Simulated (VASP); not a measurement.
# Si2Ni in VASP: relaxation of the atoms with PBE

Aim: the relaxation of the atoms of Si2Ni with PBE.

Everything below comes from runs of VASP 6.6.1. Logs are shortened: lines on timing, memory, paths and dates and some standing lists are left out, and cuts for length are marked.

**1. Starting point**

The cell holds a slab with vacuum, 3 atoms: a = 3.867 Å, b = 3.867 Å, c = 24.359 Å, α = 90.00°, β = 90.00°, γ = 120.00°.

The cell was built by a generator and needn't be a form met in nature.

**2. Relaxation of the atoms, PBE**

The input, INCAR:

```
SYSTEM = Si2Ni
PREC = Accurate
ENCUT = 520
EDIFF = 1E-7
ISMEAR = 1
SIGMA = 0.1
LREAL = .FALSE.
LASPH = .TRUE.
NELM = 120
ALGO = Normal
ISIF = 2
LWAVE = .FALSE.
LCHARG = .FALSE.
LDIPOL = .TRUE.
IDIPOL = 3
DIPOL = 0.5 0.5 0.500
GGA = PE
IBRION = 2
NSW = 90
EDIFFG = -0.02
KPAR = 2
```

The input, KPOINTS:

```
Automatic mesh
0
G
  10 10 1
  0 0 0
```

The input, POSCAR:

```
Si2Ni
1.0
    3.8668983000      0.0000000000      0.0000000000
   -1.9334491000      3.3488322000      0.0000000000
    0.0000000000      0.0000000000     24.3587415900
Si Ni
2 1
Direct
    0.0000000000      1.0000000000      0.4680861400
    0.3333330000      0.6666670000      0.5319138600
    0.6666670000      0.3333330000      0.4999979300
```

Potentials or basis: VASP PAW PBE potentials, release 64 (Si, Ni).

Command:

```sh
> cat potpaw_PBE.64/Si/POTCAR potpaw_PBE.64/Ni/POTCAR > POTCAR
> mpirun -np 2 vasp_std > vasp.out
```

OUTCAR:

```text
SYSTEM = Si2Ni
   PREC = Accurate
   ENCUT = 520
   EDIFF = 1E-7
   ISMEAR = 1
   LREAL = .FALSE.
   LASPH = .TRUE.
   NELM = 120
   ISIF = 2
   GGA = PE
   IBRION = 2
   NSW = 90
   EDIFFG = -0.02

 ion  position               nearest neighbor table
   1  0.000  0.000  0.468-   3 2.36   3 2.36   3 2.36   2 2.72   2 2.72   2 2.72
   2  0.333  0.667  0.532-   3 2.36   3 2.36   3 2.36   1 2.72   1 2.72   1 2.72
   3  0.667  0.333  0.500-   1 2.36   1 2.36   1 2.36   2 2.36   2 2.36   2 2.36

  LATTYP: Found a hexagonal cell.
 ALAT       =     3.8668983000
 C/A-ratio  =     6.2992971887

  Lattice vectors:

 A1 = (   3.8668983000,   0.0000000000,   0.0000000000)
 A2 = (  -1.9334491000,   3.3488322000,   0.0000000000)
 A3 = (   0.0000000000,   0.0000000000,  24.3587415900)

Analysis of symmetry for initial positions (statically):
=====================================================================
 Subroutine PRICEL returns:
 Original cell was already a primitive cell.

 Routine SETGRP: Setting up the symmetry group for a
 hexagonal supercell.

 Subroutine GETGRP returns: Found 12 space group operations
 (whereof  6 operations were pure point group operations)
 out of a pool of 24 trial point group operations.

The static configuration has the point symmetry C_3v.
 The point group associated with its full space group is D_3d.

Analysis of symmetry for dynamics (positions and initial velocities):
=====================================================================
 Subroutine PRICEL returns:
 Original cell was already a primitive cell.

 Routine SETGRP: Setting up the symmetry group for a
 hexagonal supercell.

 Subroutine GETGRP returns: Found 12 space group operations
 (whereof  6 operations were pure point group operations)
 out of a pool of 24 trial point group operations.

The dynamic configuration has the point symmetry C_3v.
 The point group associated with its full space group is D_3d.

 Subroutine INISYM returns: Found 12 space group operations
 (whereof  6 operations are pure point group operations),
 and found     1 'primitive' translations

----------------------------------------------------------------------------------------

                                     Primitive cell

  volume of cell :     315.4358

  direct lattice vectors                    reciprocal lattice vectors
     3.866898300  0.000000000  0.000000000     0.258605198  0.149305775  0.000000000
[... 103 lines left out ...]
   LHFCALC =     F    Hartree Fock is set to
   AEXX    =    0.0000 exact exchange contribution
   IVDW    =     0    specifies the selected vdW correction
   LEPSILON=     F    determine dielectric tensor
   LRPA    =     F    only Hartree local field effects (RPA)
 conjugate gradient relaxation of ions
 non-spin polarized calculation
 Methfessel and Paxton  Order N= 1 SIGMA  =   0.10
  energy-cutoff  :      520.00
  volume of cell :      315.44
 maximum number of plane-waves:      8541
 NGX is ok and might be reduce to    30
   NGX = 15   NGY = 15   NGZ = 91

--------------------------------------- Ionic step        1  -------------------------------------------

 number of electron      18.0000005 magnetization

 Free energy of the ion-electron system (eV)
  ---------------------------------------------------
  ext. energy  EPLUGINS =         0.00000000
  ---------------------------------------------------
  free energy    TOTEN  =       -15.36995854 eV

  energy without entropy =      -15.37238656  energy(sigma->0) =      -15.37076788

------------------------ aborting loop because EDIFF is reached ----------------------------------------

  FORCE on cell =-STRESS in cart. coord.  units (eV):
  Direction    XX          YY          ZZ          XY          YZ          ZX
  --------------------------------------------------------------------------------------
  -------------------------------------------------------------------------------------
  Total       -2.7319580     -2.7319580     -2.0014594     -0.0000000     -0.0000000     -0.0000000
  in kB      -13.8762978    -13.8762981    -10.1659128     -0.0000002     -0.0000000     -0.0000000
  external PRESSURE =     -12.6395029 kB  Pullay stress =       0.0000000 kB
[... 135 lines left out ...]
--------------------------------------- Ionic step        5  -------------------------------------------

 number of electron      18.0000006 magnetization

 dipolmoment           0.000000      0.000000      0.000194 electrons x Angstroem

 Free energy of the ion-electron system (eV)
  ---------------------------------------------------
  ext. energy  EPLUGINS =         0.00000000
  ---------------------------------------------------
  free energy    TOTEN  =       -15.66579475 eV

  energy without entropy =      -15.66004247  energy(sigma->0) =      -15.66387732

 E-fermi :  -2.6416     XC(G=0):  -2.1584

 val. band max:       -2.6540251870   @ k =   0.4000   0.2000   0.0000
 cond. band min:      -2.6359910312   @ k =   0.4000   0.1000   0.0000
 fundamental gap:      0.0180341558
 Fermi energy:        -2.6416474811

 k-point     1 :       0.0000    0.0000    0.0000
  band No.  band energies     occupation
      1     -14.4825      2.00000
      2      -7.4903      2.00000
      3      -7.2066      2.00000
      4      -7.2066      2.00000
      5      -5.0316      2.00000
      6      -4.9252      2.00000
      7      -4.9252      2.00000
      8      -1.4781     -0.00000
      9      -1.3858     -0.00000
     10      -1.3858     -0.00000
     11      -0.8449     -0.00000
     12      -0.5784      0.00000
     13      -0.5784      0.00000
[... 196 lines left out ...]
      2     -10.6935      2.00000
      3      -8.3442      2.00000
      4      -6.0797      2.00000
      5      -5.8788      2.00000
      6      -5.3430      2.00000
      7      -5.2237      2.00000
      8      -4.5600      2.00000
      9      -2.8189      2.03099
     10      -2.3634     -0.00060
     11      -1.2187     -0.00000
     12       2.2528      0.00000
     13       2.8458      0.00000

------------------------ aborting loop because EDIFF is reached ----------------------------------------

 vacuum level on the upper side and lower side of the slab       (xc-potential included)        -0.096        -0.099

  FORCE on cell =-STRESS in cart. coord.  units (eV):
  Direction    XX          YY          ZZ          XY          YZ          ZX
  --------------------------------------------------------------------------------------
  -------------------------------------------------------------------------------------
  Total       -0.4628688     -0.4628688     -0.0034368     -0.0000000      0.0000000     -0.0000000
  in kB       -2.3510261     -2.3510262     -0.0174566     -0.0000000      0.0000000     -0.0000000
  external PRESSURE =      -1.5731696 kB  Pullay stress =       0.0000000 kB
[... 18 lines left out ...]
  FREE ENERGIE OF THE ION-ELECTRON SYSTEM (eV)
  ---------------------------------------------------
  free  energy   TOTEN  =       -15.6657947473 eV

  energy  without entropy=      -15.6600424701  energy(sigma->0) =      -15.66387732

 reached required accuracy - stopping structural energy minimisation

 vacuum level on the upper side and lower side of the slab         1.738         1.735
```

It took 2.2 min on 2 MPI ranks of AMD EPYC 9R45 (Zen 5), shared host; peak memory 0.45 GiB.

Results:

```yaml
Free_energy: -15.6658 eV
Energy_gained_by_relaxing: 98.6 meV/atom
Ionic_steps: 5
Band_gap_on_the_k_mesh: none (metal or under the smearing width)
```

Step by step:
```csv
step,energy change (eV),largest force (eV/Å),pressure (GPa)
1,0.0000,1.2856,-1.26
2,-0.1301,0.9296,-0.95
3,-0.2954,0.0330,-0.08
4,-0.2957,0.0206,-0.10
5,-0.2958,0.0001,-0.16
```

Final structure:
```xyz
3
Lattice="3.8669 0.0000 0.0000 -1.9334 3.3488 0.0000 0.0000 0.0000 24.3587" Properties=species:S:1:pos:R:3 pbc="T T T"
Si    0.0000    0.0000   11.6114
Si    0.0000    2.2326   12.7474
Ni    1.9335    1.1163   12.1793
```

Spin polarisation is off, so any magnetic state and its effect on volume and gap are missing.
